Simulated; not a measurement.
**WO3: the volume at rest**

WO3 in the ReO3 structure, starting from this typed cell of 14.05 Å³ an atom.

```
CELL_PARAMETERS angstrom
3.83000 0.00000 0.00000
0.00000 3.83000 0.00000
0.00000 0.00000 3.83000
ATOMIC_POSITIONS crystal
W 0.00000 0.00000 0.00000
O 0.50000 0.00000 0.00000
O 0.00000 0.50000 0.00000
O 0.00000 0.00000 0.50000
```

Computed with an electronic-structure code (plane-wave DFT, scalar-relativistic): k mesh 4×4×4; fixed occupations; no spin. Cell and atoms are relaxed to zero stress with the symmetry kept and no dispersion correction.

Caveats: coarse k mesh.

**Question.** What volume results under PBE, and how much do the potentials matter?

**Answer.** 
```json
{"functional": "PBE", "potentials": "all-electron PAW datasets (no frozen core)", "cutoff (eV)": "640", "volume (Å³/atom)": "14.01", "change (%)": "-0.2"}
{"functional": "PBE", "potentials": "unnamed code hand-made PAW", "cutoff (eV)": "930", "volume (Å³/atom)": "14.01", "change (%)": "-0.2"}
{"functional": "PBE", "potentials": "PseudoDojo norm-conserving", "cutoff (eV)": "1143", "volume (Å³/atom)": "13.97", "change (%)": "-0.6"}
{"functional": "PBE", "potentials": "norm-conserving", "cutoff (eV)": "1240", "volume (Å³/atom)": "14.01", "change (%)": "-0.2"}
```
